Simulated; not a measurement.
The system is AlRu.

```
CELL_PARAMETERS angstrom
2.85071 0.00000 0.00000
0.00000 2.85071 0.00000
0.00000 0.00000 3.86603
ATOMIC_POSITIONS crystal
Al 0.50000 0.50000 0.50000
Ru 0.00000 0.00000 0.00000
```

The cell was built by a generator and needn't be a form met in nature.

| Quantity | Value |
| --- | --- |
| Program | unnamed code |
| Task | relaxation of cell and atoms |
| Functional | HF |
| Potentials or basis | built-in PAW |
| Cutoff | 420 eV (not typed: the program's choice for these potentials) |
| k mesh | 5 × 5 × 4 |
| Occupations | fermi-dirac, width 0.05 eV |
| Spin | no spin polarisation |

At the start: volume 15.71 Å³/atom.

Where does the relaxation end?

It ends after 10 steps and the volume is 13.36 Å³/atom (-14.9 %); space group P4/mmm (No. 123, to 0.05 Å).

The path:
| step | energy change (eV) | largest force (eV/Å) | volume (Å³) |
| --- | --- | --- | --- |
| 1 | 0.0000 | 0.0000 | 31.42 |
| 2 | -0.3845 | 0.0000 | 28.86 |
| 3 | -1.4811 | 0.0000 | 27.37 |
| 4 | -1.8012 | 0.0000 | 27.08 |
| 5 | -1.9296 | 0.0000 | 26.32 |
| 6 | -1.9380 | 0.0000 | 26.81 |
| 7 | -1.9383 | 0.0000 | 26.72 |
| 8 | -1.9363 | 0.0000 | 26.72 |
| 9 | -1.9363 | 0.0000 | 26.73 |
| 10 | -1.9363 | 0.0000 | 26.73 |

Final structure:
```
Al Ru
1.0
     2.94118    0.00000    0.00000
     0.00000    2.94118    0.00000
     0.00000    0.00000    3.08942
Al Ru
1 1
Direct
  0.50000 0.50000 0.50000
  0.00000 0.00000 0.00000
```

Caveat: the k mesh is coarse (spacing up to 0.44 Å⁻¹), so the values aren't converged, least of all with exact exchange; the plane-wave basis is chosen anew once the cell has moved, so the energies of steps on either side of that aren't comparable; the PAW data sets come from PBE, with cores solved anew for the run's functional, which leaves a small shift of forces and pressure.

The HF cell relaxation behind this (2 atoms in its input) took 71 s (wall time) on one NVIDIA H100 GPU, with 2 threads of AMD EPYC 7R13 (Zen 3). The host was shared, so the time is rough. The program was a development build.
